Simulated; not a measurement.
# Competing defect configurations in α-quartz SiO2, charge +2

Calculated with an electronic-structure code (density functional theory, PAW, plane waves); no spin–orbit coupling unless a column names it. Supercell Si25O48, charge +2, a = 9.902 Å, b = 9.902 Å, c = 10.886 Å, α = 90.00°, β = 90.00°, γ = 120.00°, the single k point (¼, ¼, ¼) without its symmetry partners. All starts hold the same atoms, so total energies compare directly. Each was relaxed with PBEsol in a fixed cell; other functionals are single points on PBEsol atoms.

Starts (places in fractions of the cell):
- start 1: Si started in the widest void at (0.500, 0.674, 0.583)
- start 2: an added Si started as a split pair with an O atom at (0.427, 0.294, 0.440)
- start 3: Si started at a second open point at (0.502, 0.668, 0.570)
- start 4: an added Si started as a split pair with a Si atom at (0.265, 0.265, 0.500)

Q: Which start is likely to end lowest, and by about how much?

A: PBEsol: start 3, by 0.04 eV over the next; HSE06: start 3, by 0.05 eV over the next.

| start | PBEsol energy above the lowest (eV) | HSE06 energy above the lowest (eV) | moment (μB; PBEsol, HSE06) | nearest atoms at the end (Å) |
| --- | --- | --- | --- | --- |
| start 1 | 0.05 | 0.05 | 0 (no spin) | O 1.88, O 1.99, O 2.17, O 2.43 |
| start 2 | 0.04 | 0.05 | 0 (no spin) | O 1.88, O 1.99, O 2.16, O 2.43 |
| start 3 | 0.00 | 0.00 | 0 (no spin) | O 1.94, O 1.98, O 2.03, O 2.25 |
| start 4 | 0.21 | 0.22 | 0 (no spin) | O 1.58, O 1.59, O 1.65, O 1.77 |

The functionals agree on the lowest. The two lowest structures lie within 0.05 eV by HSE06, inside the errors of such a cell. In start 1, start 2, start 3 an atom moved over 1.2 Å, so the end is another structure than the start's name says. Two or more spare electrons ran without spin, so states with unpaired spins weren't tried; where they sit decides much of these differences. All ends ran without spin; a pair of light atoms that share a site can have a triplet below.

Nearest atoms count from the first placed atom, else from the first vacant site. Each end is a point of small forces, not tested as a minimum, and a lower structure may exist that no start reached.

Wall times with 73 atoms in the input: HSE06 single point (4 runs), 18 s to 4.2 min each on 2 to 8 threads, plus one NVIDIA GB300 or H100 GPU for 3 of the runs; PBEsol relaxation (4 runs), 21 s to 2.6 min each on 2 to 8 threads, plus one NVIDIA GB300 or H100 GPU for 3 of the runs. They ran on 2 to 8 threads of AMD EPYC 7R13 or Arm Neoverse V2, plus one NVIDIA GB300 or H100 GPU for 6 of the runs. Launch command of the longest: `dft run in.yaml --threads 7 --pin off --max-ram 13300MiB --runs-dir r --events-out ev --progress --plain`. The times give a sense of scale, and aren't a controlled comparison. The hosts were shared, and the program was a development build.
